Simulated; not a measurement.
Theory: DFT PBE, scalar-relativistic, plane waves, PAW. Settings: cutoff 420 eV, Γ-centred meshes spaced at most about 0.3 Å⁻¹ (2π included), Gaussian smearing. No spin polarisation in the final relaxations.

Temperature and zero-point effects are left out.

Two forms of BeH2 were relaxed alike.

1.

Space group Cmcm (No. 63). a = 6.462 Å, b = 14.034 Å, c = 4.590 Å, α = 90.00°, β = 90.00°, γ = 90.00°
| atom | site | symmetry | x | y | z |
| --- | --- | --- | --- | --- | --- |
| Be | 8g | ..m | 0.2045 | 0.1957 | 0.7500 |
| Be | 4c | m2m | 0.5000 | 0.0586 | 0.7500 |
| H | 4c | m2m | 0.0000 | 0.1590 | 0.7500 |
| H | 8d | -1 | 0.2500 | 0.2500 | 0.5000 |
| H | 8g | ..m | 0.3089 | 0.1072 | 0.7500 |
| H | 4b | 2/m.. | 0.5000 | 0.0000 | 0.5000 |

2.

Space group Cmmm (No. 65). a = 4.634 Å, b = 10.770 Å, c = 4.407 Å, α = 90.00°, β = 90.00°, γ = 90.00°
```json
{"atom": "Be", "site": "4j", "symmetry": "m2m", "x": "0.0000", "y": "0.3259", "z": "0.5000"}
{"atom": "Be", "site": "2b", "symmetry": "mmm", "x": "0.5000", "y": "0.0000", "z": "0.0000"}
{"atom": "H", "site": "4f", "symmetry": "..2/m", "x": "0.2500", "y": "0.2500", "z": "0.5000"}
{"atom": "H", "site": "8n", "symmetry": "m..", "x": "0.0000", "y": "0.3993", "z": "0.2329"}
```

Task: Which would you expect to be lower, and how large is the difference?

Result: Cell 1 is lower, by 166 meV/atom. Cell 1 has space group Cmcm (No. 63), 11.6 Å³/atom and a gap of 6.08 eV on its mesh; cell 2 has space group Cmmm (No. 65), 12.2 Å³/atom and a gap of 2.51 eV. The denser one is the lower, and pressure would at first widen the difference. In cell 1, Be on a site of symmetry m is surrounded by 4 H at 1.41–1.42 Å; Be on a site of symmetry m2m has 4 H at 1.41 Å; H on a site of symmetry m2m has 2 Be at 1.42 Å; 3 more sites not described. In cell 2, Be on a site of symmetry m2m is surrounded by 4 H at 1.42 Å; around Be on a site of symmetry mmm lie 4 H at 1.49 Å; H on a site of symmetry 2/m is surrounded by 2 Be at 1.42 Å; 1 more site not described. Both come from invented guesses. The part of the Crystallography Open Database at hand lists BeH2 in space group No. 72, which no cell shown has.

Kohn–Sham gaps at this level usually fall short of measured ones. With hydrogen, zero-point motion can shift such differences by 10 meV/atom or more. Cells relaxed within their symmetry can be saddle points.

Of two of the runs behind this (PBE cell relaxation; inputs of 9 to 18 atoms), the shorter took 15 s of wall time and the longer 23 s, on one thread of Arm Neoverse V1 or Arm Neoverse V2. Launch command: `dft run input.yaml --threads 1 --pin off --max-ram 2560MiB --backend cpu --events-out ev --progress --plain --runs-dir out`. The hosts were shared with other jobs. The program was a development build.
